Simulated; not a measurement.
LaSe2 (fluorite structure)

Method: PBE, scalar-relativistic; no spin polarisation; PAW, 420 eV, 8×8×8 k-mesh, Gaussian smearing of 0.05 eV. The datasets are the program's generated set soft_2.

```yaml
crystal:
  lattice:
    - [0.00000, 3.57159, 3.57159]
    - [3.57159, 0.00000, 3.57159]
    - [3.57159, 3.57159, 0.00000]
  atoms:
    - { symbol: La, position: [0.00000, 0.00000, 0.00000] }
    - { symbol: Se, position: [0.25000, 0.25000, 0.25000] }
    - { symbol: Se, position: [0.75000, 0.75000, 0.75000] }
```

The cell came from substitution into a structure type; whether the compound takes it is for experiment to say.

Cell and atoms are those of this level's equilibrium.

The cell has space group Fm-3m (read at 0.01 Å). In it the stress is 0.00, 0.00, 0.00, 0.00, 0.00, 0.00 GPa and the largest force component 0.000 eV/Å. Each change below starts from this cell, without further relaxation. Stress is in GPa, positive in compression, in the order xx, yy, zz, yz, xz, xy; energies are counted from the cell above and are free energies with the smearing's entropy, which match forces and stress in a metal.

What happens when atom 2 (Se) is moved by 0.08 Å along y?

The energy changes by 9.4 meV per cell, and the force on it along the shift is -0.234 eV/Å (−F/u = 2.93 eV/Å²). Stress: 0.11, -0.05, 0.11, 0.00, -0.60, 0.00.
| atom | Fx (eV/Å) | Fy | Fz |
| --- | --- | --- | --- |
| La1 | 0.000 | 0.096 | 0.000 |
| Se2 | 0.000 | -0.234 | 0.000 |
| Se3 | 0.000 | 0.138 | 0.000 |
In a harmonic crystal the energy would rise by −½F·u = ½ × 2.93 × 0.08² eV = 9.4 meV, which matches.

What happens when atom 3 (Se) is moved by 0.20 Å along x?

The energy changes by 58.8 meV per cell, and the force on it along the shift is -0.591 eV/Å (−F/u = 2.95 eV/Å²). Stress: -0.19, 0.65, 0.65, 1.55, 0.00, 0.00.
```tsv
atom	Fx (eV/Å)	Fy	Fz
La1	0.270	0.000	0.000
Se2	0.321	0.000	0.000
Se3	-0.591	0.000	0.000
```
In a harmonic crystal the energy would rise by −½F·u = ½ × 2.95 × 0.20² eV = 59.1 meV, which matches.

What stress follows from an engineering strain of 1 % in yy, atoms carried along?

-0.89, 0.25, -0.89, 0.00, 0.00, 0.00 GPa; the energy changes by -0.8 meV per cell.
The stress across the strain changes more than along it (C12 over C11 with clamped atoms), which a stable cubic crystal can't show: the cell is unstable or the mesh too coarse.
The stress changes with the wrong sign for a stable crystal (a clamped-atom constant of about -25 GPa), so the cell is unstable against this strain on this mesh; in a metal a finer mesh can change the sign.

What stress follows from an engineering strain of -1 % in zz, atoms carried along?

1.03, 1.03, -0.50, 0.00, 0.00, 0.00 GPa; the energy changes by -1.3 meV per cell.
The stress across the strain changes more than along it (C12 over C11 with clamped atoms), which a stable cubic crystal can't show: the cell is unstable or the mesh too coarse.
The stress changes with the wrong sign for a stable crystal (a clamped-atom constant of about -50 GPa), so the cell is unstable against this strain on this mesh; in a metal a finer mesh can change the sign.

All atoms and the cell are disturbed at random:
```xyz
3
Lattice="0.0015 3.6146 3.5833 3.4785 0.0232 3.5616 3.5137 3.6280 -0.0119" Properties=species:S:1:pos:R:3 pbc="T T T"
La    0.0109   -0.0555   -0.0193
Se    1.8325    1.8577    1.8145
Se    5.1503    5.4636    5.3377
```
Give the energy change, the stress and the forces.

24.8 meV per cell; stress -2.49, 2.89, 1.98, -1.61, 0.10, -0.70 GPa.
| atom | Fx (eV/Å) | Fy | Fz |
| --- | --- | --- | --- |
| La1 | -0.098 | 0.184 | -0.046 |
| Se2 | -0.280 | -0.100 | -0.147 |
| Se3 | 0.378 | -0.084 | 0.193 |

All atoms and the cell are disturbed at random:
```xyz
3
Lattice="0.0044 3.6233 3.5167 3.5596 -0.0083 3.5293 3.5350 3.6113 0.0163" Properties=species:S:1:pos:R:3 pbc="T T T"
La    0.0543    0.0698    0.2754
Se    1.8672    1.6383    1.5364
Se    5.1774    5.5183    5.2505
```
Give the energy change, the stress and the forces.

504.5 meV per cell; stress 4.26, 5.50, 2.66, -0.64, 3.73, 2.19 GPa.
```tsv
atom	Fx (eV/Å)	Fy	Fz
La1	-1.245	-0.025	-1.630
Se2	0.510	1.004	1.215
Se3	0.735	-0.979	0.415
```

No spin–orbit coupling, a notable omission for heavy elements. The cell is a metal with an odd number of electrons, and spin polarisation wasn't tried. A displaced or strained copy of the relaxed cell lay 0.5 meV/atom lower, so on this mesh the structure isn't a minimum; in a metal a finer mesh can change so small a difference.

Cost: 7 timed runs behind this (PBE single point; inputs of 3 atoms) needed 3.9 to 34 s of wall time each (median 14 s), on 2 threads of Arm Neoverse V1. Launch command: `dft run input.yaml --threads 2 --pin off --max-ram 2662MiB --backend cpu --events-out ev --progress --plain --runs-dir out`. The hosts were shared with other jobs. The program was a development build.
